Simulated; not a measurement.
# Ge: one candidate of a structure search, part 2 of 2

Where does this trial cell of Ge go when cell and atoms are let free, and does the end survive a random kick?

DFT PBE, scalar-relativistic, plane waves, PAW. The steps go on from the part before.

**5. Kicked and relaxed without symmetry**

Atoms are moved at random (σ = 0.05 Å a coordinate) and the cell is strained at random (σ = 1.5 % a component).

File input.yaml:

```yaml
crystal:
  lattice:
    - [4.0153779774, -0.0305760856, -0.016085201]
    - [-2.0341686556, 3.5228476308, 0.0733174092]
    - [-0.0790557357, 0.3704434055, 20.5657238592]
  atoms:
    - { symbol: Ge, position: [-0.029585768, -0.0184620632, 0.1888622438] }
    - { symbol: Ge, position: [-0.0001898351, -0.0116097888, 0.6872009584] }
    - { symbol: Ge, position: [0.0135168014, 0.0086011978, 0.3120737343] }
    - { symbol: Ge, position: [0.0177040384, 0.0005743468, 0.8129990676] }
    - { symbol: Ge, position: [0.3429539533, 0.6813975438, 0.5221923979] }
    - { symbol: Ge, position: [0.6595327166, 0.3239192697, 0.0212734949] }
    - { symbol: Ge, position: [0.3375931717, 0.6624956824, 0.981853778] }
    - { symbol: Ge, position: [0.6491414221, 0.3442011554, 0.4774090613] }
    - { symbol: Ge, position: [0.339157906, 0.6612501068, 0.6400343097] }
    - { symbol: Ge, position: [0.6981668222, 0.3432840547, 0.1470895954] }
    - { symbol: Ge, position: [0.3050749537, 0.658871768, 0.8562135205] }
    - { symbol: Ge, position: [0.6669338177, 0.3454767265, 0.3527978383] }
basis:
  ecutwfc: 420
kpoints:
  mp_grid: { grid: [6, 6, 1] }
hamiltonian:
  xc: pbe
scf:
  occupations: { method: gaussian, width: 0.2 }
  lower_state_search: "off"
output:
  forces: true
  stress: true
  eigenvalues: true
relax:
  adjacent_minimum: "off"
  f_tol: 0.025
  max_steps: 60
  cell: { stress_tol: 0.25 }
```

Command:

```bash
dft run input.yaml --threads 4 --pin off --max-ram 8192MiB --backend cpu --events-out ev --progress --plain --runs-dir out
```

The log of the run:

```text
Warning: RAYON_NUM_THREADS=4 ignored (pool sized by the plan → 4); use --threads N
Engine: dft, x86_64-unknown-linux-gnu
Pseudopotentials: kind: paw
Pseudopotential: Ge, paw, valence charge 14, recommended cutoff 420 eV (normal), Ge.paw
Functional definition: PBE
  parameter kappa = 0.804
  parameter beta = 0.06672455060314922
  exchange = pbe_x(kappa = kappa, mu = beta*pi^2/3)
  correlation = pbe_c(beta = beta)
Crystal: 12 atoms, lattice volume = 289.533 Å³
Basis set: ecut = 420 eV, 5681 PW (Γ), exchange–correlation on 54×60×288 points (8 copies of the dense FFT grid, shifted against one another)
Bands: 101, of which v1, the nominal top of the filled ones, is band 84 counted from 1 (83 counted from 0)
Symmetry: 1 space group operations
Space group: P1 (ITA 1), of the structure as read, at distance tolerance 6.6e-5 Å
k-points: 20 of 36 (time reversal used)
Non-local potential: Ge, projectors of the file, l = 0: 2, l = 1: 2, l = 2: 3, l = 3: 1
PAW form: soft (Blöchl's): semilocal exchange-correlation on the pseudo side does not see the compensation charge
PAW one-centre angular grid: Ge, 590 points (default); XC on 64 Gauss nodes
Initial density: superposition of atomic densities (neutral atoms: chi_scale 0, normalization atom), corrected by the library's trained network
Initial wavefunctions: pseudopotential atomic-orbital guess
Functional: x = pbe(κ = 0.804, μ = 0.2195149727645171), c = pbe(β = 0.06672455060314922)
SCF iter   1: F=—  HF=-51538.980397 eV  |F-HF|=—  |Δ(HF+E_count)|=         —  Δρ=1.40e-3  dr2=2.15e-2  ethr=1.77e-3  ⟨swp⟩=5.2  Hψ=6924  notcnv=0
preconditioner: auto → LDOS  [metal: Δε(μ)=0.119 eV  Ē_g=22.229 eV  σ=0.200 eV  W_gap=0.33  n_scr=82 (ndim 8)  ℏωp=28.3 eV  f_vac=0.087  D(μ)=1.41/eV (n_scr^D=6)  β→1.0]
SCF iter   2: F=—  HF=-51538.979384 eV  |F-HF|=—  |Δ(HF+E_count)|=   1.01e-3  Δρ=1.37e-3  dr2=1.11e-2  ethr=1.28e-5  ⟨swp⟩=2.0  Hψ=4021  notcnv=0
SCF iter   3: F=—  HF=-51538.975536 eV  |F-HF|=—  |Δ(HF+E_count)|=   3.85e-3  Δρ=1.92e-4  dr2=3.75e-4  ethr=6.58e-6  ⟨swp⟩=2.0  Hψ=3537  notcnv=0
SCF iter   4: F=—  HF=-51538.975504 eV  |F-HF|=—  |Δ(HF+E_count)|=   3.24e-5  Δρ=8.45e-5  dr2=9.64e-5  ethr=2.23e-7  ⟨swp⟩=2.0  Hψ=3531  notcnv=0
SCF iter   5: F=—  HF=-51538.975629 eV  |F-HF|=—  |Δ(HF+E_count)|=   1.25e-4  Δρ=3.18e-5  dr2=6.21e-6  ethr=5.74e-8  ⟨swp⟩=2.0  Hψ=2245  notcnv=0
SCF iter   6: F=—  HF=-51538.975630 eV  |F-HF|=—  |Δ(HF+E_count)|=   1.63e-6  Δρ=8.08e-6  dr2=4.62e-7  ethr=3.70e-9  ⟨swp⟩=2.0  Hψ=2332  notcnv=0
SCF iter   7: F=-51538.975630 eV  HF=-51538.975630 eV  |F-HF|=6.66e-9  |Δ(HF+E_count)|=   2.20e-7  Δρ=2.65e-6  dr2=4.42e-8  ethr=5.95e-11  ⟨swp⟩=8.6  Hψ=8166  notcnv=0
SCF 1 converged in 7 iterations: F = -51538.975630 eV  dr2 = 4.42e-8
relax step   1: F+E_penalty+E_count = -51538.97563046 eV  Δ(F+E_penalty+E_count) = +0.000e0 eV  max|allowed force component| = 1.483e0 eV/Å  Δτ_max = 0.0000 Å  P = +0.065 GPa  Ω = 289.533 Å³  (7 SCF iters, dr2 threshold 1.00e-7 eV, accepted)
[... 15 lines left out ...]
relax step   2: F+E_penalty+E_count = -51539.56518580 eV  Δ(F+E_penalty+E_count) = -5.896e-1 eV  max|allowed force component| = 3.114e-1 eV/Å  Δτ_max = 0.1437 Å  P = +0.396 GPa  Ω = 285.472 Å³  energy of the carried Pulay correction = +6.384e-4 eV  (8 SCF iters, dr2 threshold 1.20e-6 eV, accepted)
[... 11 lines left out ...]
relax step   3: F+E_penalty+E_count = -51539.59883586 eV  Δ(F+E_penalty+E_count) = -3.365e-2 eV  max|allowed force component| = 9.848e-3 eV/Å  Δτ_max = 0.0458 Å  P = +0.053 GPa  Ω = 286.956 Å³  energy of the carried Pulay correction = +4.040e-4 eV  (6 SCF iters, dr2 threshold 1.20e-6 eV, accepted)
[... 13 lines left out ...]
relax step   4: F+E_penalty+E_count = -51539.59842456 eV  Δ(F+E_penalty+E_count) = +4.113e-4 eV  max|allowed force component| = 9.868e-3 eV/Å  Δτ_max = 0.0000 Å  P = +0.055 GPa  Ω = 286.956 Å³  stress off target by 1.21e-1 GPa  SCF on the basis re-selected at this cell (its energy is not comparable with the rows above)  (8 SCF iters)
basis re-selected at this cell: Δ(F+E_penalty+E_count) = +4.113e-4 eV, ΔP = +0.002 GPa vs the last step (what re-selecting the basis moved, of the pressure what is left beyond the Pulay correction that the steps carried, after the strain that the cell walked since its last selection, with what the two solves' SCF thresholds leave and, on support functions, any second-order correction that the steps lacked; it is no measure of the basis error at this ecutwfc). The dense FFT grid was sized anew with the basis: this SCF ran on 30×30×135 points, the steps before it on 27×30×144, so part of this shift can come from that change (see relax.cell in the input reference). This SCF's stress stands 1.21e-1 GPa from its target on what of the cell is left free (relax.cell.stress_tol is 2.50e-1 GPa) and its largest allowed force component is 9.87e-3 eV/Å (relax.f_tol is 2.50e-2 eV/Å): within both
SCF converged after 8 iterations
Free energy (F): -51539.598425 eV
Harris-Foulkes:  -51539.598425 eV  (|F-HF|=1.02e-10)
Internal energy: -51539.583319 eV  (E = F + TS)
E sigma→0 (E₀):  -51539.590872 eV
Entropy (-TS):   -0.015105 eV (-1.259 meV/atom)
Fermi energy:    7.844123 eV
--- Per-component energies (eV) ---
  E_band       = -1893.123854
  E_kinetic    = 1330.646170
  E_local      = -30131.406185  (includes V_loc(G=0)·N_el)
  E_nonlocal   = 5018.527656
  E_hartree    = 13205.251029
  E_xc         = -903.501057
  E_vxc        = -770.739616  (∫ρ·V_xc dr)
  E_paw        = -24235.955120  (= ΣΔE_a)
  E_vpaw       = -3750.659518  (= ΣTr[D̂ρ^β])
  E_aug_tail   = 0.003743  (compensation charges beyond the density's cutoff)
  E_ewald      = -15823.149556
  E_smearing   = -0.015105  (= −TS)
  E_closure    = 0.000000  (closes the sum)
  Σ components = -51539.598425   (vs F -51539.598425, Δ=0.00e0)
--- Forces (eV/Å), atoms counted from 1 ---
  atom   1  Ge     0.00793129     0.00769539    -0.00657418
  atom   2  Ge    -0.00269426     0.00465186     0.00425582
  atom   3  Ge    -0.00315438    -0.00795929    -0.00623318
  atom   4  Ge    -0.00640593    -0.00426704     0.00680070
  atom   5  Ge     0.00196907    -0.00055910    -0.00590375
  atom   6  Ge     0.00580875    -0.00933852     0.00516521
  atom   7  Ge    -0.00756786     0.00587066     0.00131082
  atom   8  Ge    -0.00018326    -0.00001993    -0.00343471
  atom   9  Ge    -0.00280986     0.00296038     0.00550633
  atom  10  Ge    -0.00525398     0.00011883     0.00826859
  atom  11  Ge     0.00808679    -0.00054057     0.00070621
  atom  12  Ge     0.00427363     0.00138736    -0.00986780
  max |Σ_I F_I| component: 6.58e-8 eV/Å
--- Stress (GPa, compression-positive) ---
        0.103255       0.015006      -0.002158
        0.015006       0.069624      -0.067647
       -0.002158      -0.067647      -0.007200
  P = ⅓ Tr σ = 0.0552 GPa (0.552 kbar)
--- Band table (eV; the first three rows and the last of 20) ---
  k-point 0: bands = ["-16.8832", "-16.8830", "-16.8812", "-16.8808", "-16.8742", "-16.8741", "-16.8681", "-16.8679", "-16.8629", "-16.8609", "-16.8608", "-16.8598", "-16.8539", "-16.8522", "-16.8520", "-16.8503", "-16.8382", "-16.8361", "-16.8278", "-16.8277", "-16.8156", "-16.8155", "-16.8100", "-16.8100", "-16.7990", "-16.7990", "-16.7885", "-16.7885", "-16.7853", "-16.7853", "-16.6781", "-16.6779", "-16.6743", "-16.6741", "-16.6693", "-16.6691", "-16.6617", "-16.6577", "-16.6573", "-16.6572", "-16.6565", "-16.6564", "-16.6555", "-16.6479", "-16.6452", "-16.6440", "-16.6436", "-16.6412", "-16.6317", "-16.6315", "-16.6217", "-16.6216", "-16.6208", "-16.6207", "-16.6144", "-16.6141", "-16.6070", "-16.6068", "-16.6053", "-16.6051", "-4.5002", "-4.1923", "-4.1649", "-3.2936", "-3.2914", "-2.5251", "0.5264", "1.9227", "1.9600", "4.6680", "4.6933", "6.5031", "6.5112", "6.7331", "6.7402", "6.7653", "6.7736", "7.3622", "7.3683", "7.4344", "7.4416", "7.4458", "7.7685", "7.8535", "7.9052", "7.9117", "7.9753", "8.1325", "8.5700", "8.7850", "10.3001", "10.3036", "10.4930", "10.8085", "10.8099", "11.0443", "11.0498", "11.4242", "11.4281", "11.7797", "11.7998"]
[... 3 lines left out ...]
--- Relaxed structure (3 steps of the walk, 3 accepted, 1 SCFs on fresh bases) ---
  F+E_penalty+E_count = -51539.59842456 eV   max|allowed force component| = 9.868e-3 eV/Å   (the final SCF, on the basis selected at the relaxed cell)
  cell:  # Å, volume = 286.9564 Å³
    - [4.076813405729968, -0.0011732046547495434, 0.00047664386515284575]
    - [-2.03940332624371, 3.5322787391059647, 0.002838589685414339]
    - [0.0020599166331885244, 0.020173881396956916, 19.93024945594721]
  atoms:
    - { symbol: Ge, position: [-0.001772147217695023, -0.0015518374129518974, 0.1871316991495989] }
    - { symbol: Ge, position: [0.0005072146098336894, -0.0016929796311125202, 0.6869236430116377] }
    - { symbol: Ge, position: [0.00010732787893277568, 0.001397855228177265, 0.31313170049518546] }
    - { symbol: Ge, position: [0.0008984216985783288, 0.0011571897424061907, 0.8128177555334664] }
    - { symbol: Ge, position: [0.33308854990941344, 0.6664908978549968, 0.5207555593942984] }
    - { symbol: Ge, position: [0.6670208878647869, 0.33399975320889963, 0.020569692606367488] }
    - { symbol: Ge, position: [0.3340954836963272, 0.6674669739829188, 0.9791995349471316] }
    - { symbol: Ge, position: [0.6664327428257978, 0.33342028203696933, 0.47948425657733934] }
    - { symbol: Ge, position: [0.3338300707158315, 0.6651433401017403, 0.6455290823929127] }
    - { symbol: Ge, position: [0.6654148478316981, 0.3321755024860243, 0.14550378167122496] }
    - { symbol: Ge, position: [0.33373359040114703, 0.6675476619456207, 0.8543066753764682] }
    - { symbol: Ge, position: [0.6666430097853485, 0.33444536035631195, 0.35464661894436905] }
```

Wall time 39 s (4 threads of AMD EPYC 9R14 (Zen 4), shared host); peak memory 1.1 GiB.

The steps of the relaxation:

```csv
step,energy from step 1 (eV/cell),largest force component (eV/Å),pressure (GPa),volume (Å³)
1,0.0000,1.4826,0.06,289.53
2,-0.5896,0.3114,0.40,285.47
3,-0.6232,0.0098,0.05,286.96
4,-0.6228,0.0099,0.06,286.96
```

Step 1 is the start. Step 4 repeats the geometry before it on a plane-wave basis chosen anew for that cell, so its energy need not be comparable with the rows above.

|  | before | after | change |
| --- | --- | --- | --- |
| a (Å) | 4.016 | 4.077 | +1.5 % |
| b (Å) | 4.069 | 4.079 | +0.2 % |
| c (Å) | 20.569 | 19.930 | -3.1 % |
| α (°) | 87.96 | 89.91 | +2.2 % |
| β (°) | 90.46 | 89.99 | -0.5 % |
| γ (°) | 120.44 | 120.02 | -0.3 % |
| volume (Å³/atom) | 24.13 | 23.91 | -0.9 % |
| shortest distance (Å) | 2.361 | 2.487 | +5.3 % |
| space group (0.01 Å) | P1 | P-1 | changed |

Against the unmoved cell on the same mesh the energy changed by -0.2 meV/atom and the volume by +0.2 %. At a tolerance of 0.1 Å, which suits this loose relaxation, its space group is P6_3/mmc.

**6. Results**

This closing draws on all 2 parts.

| quantity | value |
| --- | --- |
| symmetry at the end (tolerance 0.02 Å) | space group P6_3/mmc (No. 194) |
| conventional cell | a = 4.068 Å, b = 4.068 Å, c = 19.991 Å, α = 90.00°, β = 90.00°, γ = 120.00° |
| volume | 23.87 Å³/atom |
| energy over the standard state | 0.00 eV/atom |
| gap on the mesh | 0.06 eV |

In words: The space group P6_3/mmc (No. 194) is kept, at nearly the size of the first guess. It is level with the element's standard state within the noise. It survived the kick, though modes of other wave vectors, which need another repeat, weren't probed.

Counted by bands, a gap of 0.05 eV stays open on the mesh in one run that reads as metallic: the smearing reaches across it. Real Ge has a narrow gap, which semilocal functionals close or nearly close; near the undistorted cell a metallic reading is the functional's, not the solid's.
